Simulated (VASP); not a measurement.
## MgTe: single point with PBE

The system is MgTe.

```
Mg Te
1.0
     4.81746    0.00000    0.00000
    -2.40873    4.21546    0.00000
     0.00000    0.00000    6.20265
Mg Te
2 2
Direct
  0.33336 0.66672 0.25000
  0.66664 0.33328 0.75000
  0.66513 0.33027 0.25000
  0.33487 0.66973 0.75000
```

The cell was built by a generator and needn't be a form met in nature.

The cell isn't the ideal one: uniaxial_x strain -1.0%.

```
Program                : VASP 6.6.1
Task                   : single point
Functional             : PBE
Potentials or basis    : VASP PAW PBE potentials, release 64 (Mg, Te)
Cutoff                 : 520 eV
k mesh                 : 6 × 6 × 4
Occupations            : fermi-dirac, width 0.02 eV
Spin                   : no spin polarisation
Dipole correction      : no
Further INCAR settings : ALGO = Fast; EDIFF = 1e-07; NBANDS = 16
```

```json
{"Pressure": "1.1 GPa", "Largest force": "0.005 eV/Å", "Band gap on the k mesh": "0.64 eV, direct"}
```

Forces in eV/Å, atoms in the order of the input:
```
Mg   0.000 -0.005  0.000
Mg   0.000  0.005  0.000
Te   0.000  0.004  0.000
Te   0.000 -0.004  0.000
```

Stress tensor (GPa, compression positive):
```
1.31 0.00 0.00
0.00 1.22 0.00
0.00 0.00 0.72
```

Levels at points of the mesh, in eV from the valence-band top:
```tsv
k point	band 5	band 6	band 7	band 8	band 9	band 10	band 11	band 12
(0.00, 0.00, 0.00)	-2.11	-1.04	-1.02	0.00	0.64	1.70	3.71	3.79
(0.50, 0.00, 0.00)	-2.84	-2.82	-1.73	-1.17	1.35	3.22	4.60	4.68
(0.00, 0.50, 0.00)	-2.84	-2.76	-1.76	-1.12	1.42	3.32	4.69	4.75
(0.00, 0.00, 0.50)	-1.66	-1.66	-1.61	-1.61	2.39	2.39	3.90	3.90
(0.50, 0.00, 0.50)	-2.15	-2.15	-1.00	-1.00	2.72	2.72	3.79	3.79
(0.00, 0.50, 0.50)	-2.09	-2.09	-0.96	-0.96	2.75	2.75	3.77	3.77
```

Run time: 71 s on 1 thread of Intel(R) Xeon(R) Platinum 8488C (Sapphire Rapids), on a shared host, peak memory 0.27 GiB.

Caveat: spin-orbit coupling is left out, which moves the levels of the heavy elements. A k mesh can miss the band edges.
